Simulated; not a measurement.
A plane-wave run on LiBC4N4

input.yaml

```yaml
crystal:
  lattice:
    - [5.700861, 0.057028, 0.017445]
    - [0.057028, 5.625268, 0.008102]
    - [0.017445, 0.008102, 5.571165]
  atoms:
    - { symbol: Li, position: [0.49835, 0.500518, 0.500211] }
    - { symbol: B, position: [0.999382, 0.001278, 0.996565] }
    - { symbol: C, position: [0.83208, 0.167505, 0.166699] }
    - { symbol: C, position: [0.163928, 0.166182, 0.830204] }
    - { symbol: C, position: [0.167903, 0.834849, 0.168021] }
    - { symbol: C, position: [0.826209, 0.836006, 0.833051] }
    - { symbol: "N", position: [0.712387, 0.287281, 0.290702] }
    - { symbol: "N", position: [0.287663, 0.286594, 0.713341] }
    - { symbol: "N", position: [0.288446, 0.714719, 0.284713] }
    - { symbol: "N", position: [0.713205, 0.712231, 0.713724] }
kpoints:
  mp_grid: { grid: [3, 3, 3], shift: [0.0, 0.0, 0.0] }
magnetization:
  spin_polarized: false
scf:
  occupations: { method: fermi_dirac }
  lower_state_search: "off"
  max_iter: 200
hamiltonian:
  pseudopotentials: { kind: paw }
  xc: pbe
basis:
  ecutwfc: 420
  fft_grid_basis: typed
output:
  forces: true
  stress: true
  eigenvalues: true
  populations: true
  elf: true
  write_potential: true
  volumetric_format: npy
  dos:
    e_range: [-12, 8]
    de: 0.05
    projected: { site_lists: { B: [B], C: [C], Li: [Li], "N": ["N"] } }
checkpoint:
  read: saved_state
```

The run starts from an earlier solution of this cell. 

Excerpt of what it printed:

```
Pseudopotentials: kind: paw
Pseudopotential: Li, paw, valence charge 3, recommended cutoff 420 eV (normal), Li.paw
Pseudopotential: B, paw, valence charge 3, recommended cutoff 420 eV (normal), B.paw
Pseudopotential: C, paw, valence charge 4, recommended cutoff 420 eV (normal), C.paw
Pseudopotential: N, paw, valence charge 5, recommended cutoff 420 eV (normal), N.paw
Functional definition: PBE
  exchange = pbe_x(kappa = kappa, mu = beta*pi^2/3)
  correlation = pbe_c(beta = beta)
Crystal: 10 atoms, lattice volume = 178.641 Å³
Basis set: ecut = 420 eV, 3491 PW (Γ), exchange–correlation on 80×80×80 points (8 copies of the dense FFT grid, shifted against one another)
Bands: 31, of which v1, the nominal top of the filled ones, is band 21 counted from 1 (20 counted from 0)
Symmetry: 1 space group operations
Space group: P1 (ITA 1), of the structure as read, at distance tolerance 5.6e-5 Å
k-points: 14 of 27 (time reversal used)
Initial density: read from a saved state, or passed on in memory by an earlier SCF of this step, an earlier step, the calling program or the single point that the run made first
Functional: x = pbe(κ = 0.804, μ = 0.2195), c = pbe(β = 0.0667)
SCF iter   1: F=—  Δρ=4.71e-4  dr2=6.66e-5
SCF iter   2: F=—  Δρ=2.42e-4  dr2=2.04e-5
SCF iter   3: F=—  Δρ=9.37e-5  dr2=1.41e-5
SCF iter   4: F=—  Δρ=1.91e-5  dr2=5.80e-7
SCF iter   5: F=—  Δρ=1.46e-5  dr2=4.44e-7
SCF iter   6: F=-2900.4047 eV  Δρ=5.48e-6  dr2=2.47e-8
Free energy (F): -2900.4047 eV
Harris-Foulkes:  -2900.4047 eV  (|F-HF|=4.02e-7)
Internal energy: -2900.4047 eV  (E = F + TS)
E sigma→0 (E₀):  -2900.4047 eV
Fermi energy:    -0.0906 eV
--- Per-component energies (eV) ---
  E_band       = -395.5175
  E_kinetic    = 921.1306
  E_local      = -2520.9136  (includes V_loc(G=0)·N_el)
  E_nonlocal   = 279.6635
  E_hartree    = 808.7452
  E_xc         = -460.7989
  E_vxc        = -574.6595  (∫ρ·V_xc dr)
  E_paw        = -1005.3697  (= ΣΔE_a)
  E_vpaw       = -118.2275  (= ΣTr[D̂ρ^β])
  E_aug_tail   = 0.0004  (compensation charges beyond the density's cutoff)
  E_ewald      = -922.8622
  E_smearing   =  0.0000  (= −TS)
--- Forces (eV/Å), atoms counted from 1 ---
  atom   1  Li     0.0293     0.0286     0.0520
  atom   2  B     -0.3100    -0.2149     0.1630
  atom   3  C     -0.3805     0.5354     0.5064
  atom   4  C      0.9050     0.8626    -0.8714
  atom   5  C     -0.7987     0.5948    -0.8818
  atom   6  C      0.3285    -0.2154    -0.1597
  atom   7  N      0.8417    -0.8622    -0.9056
  atom   8  N     -1.3240    -1.2384     1.1725
  atom   9  N      0.2231    -0.1956     0.2781
  atom  10  N      0.4857     0.7052     0.6465
--- Stress (GPa, compression-positive) ---
       -3.9918      -1.1587       0.5579
       -1.1587      -3.4273      -0.3488
        0.5579      -0.3488      -3.4071
  P = ⅓ Tr σ = -3.6088 GPa (-36.088 kbar)
--- Löwdin populations: 10 sites ---
  site symbol       q [e]
     0     Li      2.2959
     1      B      3.1010
     2      C      3.8278
     3      C      3.8289
     4      C      3.8270
     5      C      3.8327
     6      N      5.2015
     7      N      5.1973
     8      N      5.1942
     9      N      5.1958
  spilling = 0.0119 (of n_electrons = 42.0000)
```

Absolute energies hang on the potentials; compare differences alone.

Origin: a strained cell with displaced atoms, so it need not be a known compound. Caveats: atoms or cell far from equilibrium.

Time and hardware: the run behind this (10 atoms in its input) needed 10 s of wall time on 2 threads (processor not recorded). The program was a development build.
